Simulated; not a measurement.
Ta2O5 under strain: 17O NMR of the central transition

Cell: a structure deposited in the COD, relaxed with PBE at fixed cell and then changed (z compressed by 1 %, ions relaxed).

```
Ta O
1.0
     3.67700    0.00000    0.00000
     0.00000    6.21700    0.00000
     0.00000    0.00000    7.71606
Ta O
4 10
Direct
  0.50000 0.50000 0.50000
  0.50000 0.50000 0.00000
  0.00000 0.00000 0.50000
  0.00000 0.00000 0.00000
  0.99858 0.67797 0.50000
  0.00142 0.32203 0.50000
  0.00142 0.67797 0.00000
  0.99858 0.32203 0.00000
  0.50000 0.50000 0.75000
  0.50000 0.50000 0.25000
  0.50000 0.00000 0.50000
  0.50000 0.00000 0.00000
  0.00000 0.00000 0.75000
  0.00000 0.00000 0.25000
```

Sites (sets of like atoms) are named by element and the number of their first atom in this list.

Level of theory: DFT, PBE, plane waves and PAW, scalar-relativistic, 420 eV cutoff, Γ-centred 7×4×3 k-points, Fermi–Dirac smearing 0.02 eV.

17O has I = 5/2 and Q = -25.58 mb (Pyykkö 2018); at 16.4 T its Larmor frequency is ν₀ = 94.7 MHz. Only the quadrupole interaction is simulated: positions count from each site's isotropic chemical shift, and J coupling is left out, as are shift anisotropy and dipolar coupling, which fast spinning averages.

(1) What does the 17O spectrum (fast magic-angle spinning) show for each site?

Results:

(1) 

| site | first shell | C_Q (MHz) | η | P_Q (MHz) | δ_QIS (ppm) | breadth (kHz) |
| --- | --- | --- | --- | --- | --- | --- |
| O5 | 3 Ta at 2.00–2.15 Å | -3.93 | 0.55 | 4.12 | -11.4 | 2.50 |
| O9 | 2 Ta at 1.93 Å, angle 180° | -1.59 | 0.85 | 1.77 | -2.10 | 0.447 |
| O11 | 2 Ta at 1.84 Å, angle 180° | -4.38 | 0.03 | 4.39 | -12.9 | 2.64 |
| O13 | 2 Ta at 1.93 Å, angle 180° | 1.29 | 0.63 | 1.38 | -1.27 | 0.277 |

δ_QIS = −(ν_Q²/30ν₀²)[I(I+1) − 3/4](1 + η²/3) × 10⁶ ppm with ν_Q = 3|C_Q|/[2I(2I−1)]; it falls as 1/B₀² in ppm, and the breadth as 1/B₀ in kHz.

This high-symmetry form of Ta2O5 is unstable when cold, to bending of the straight metal–oxygen–metal chains of this idealised model. The symmetry of the cell holds that distortion back, wholly or in part, and it would change the field gradients, the more the larger the distortion. Without spin–orbit coupling the gradients at and beside Ta can be off by some per cent, at some sites by more. With a gap of 0.4 eV on this mesh, the gradients can still move by some per cent as the k-mesh gets denser. At this changed cell the PBE pressure is 11 GPa.

The relaxation (2 steps) took 13 s of wall time (47 s of CPU time) and 0.74 GiB at its peak, on 4 threads of Arm Neoverse V1 (aarch64; 8 cores open to the job, memory cap 8.0 GiB, no GPU), a shared host with a load of 0.3 a core.
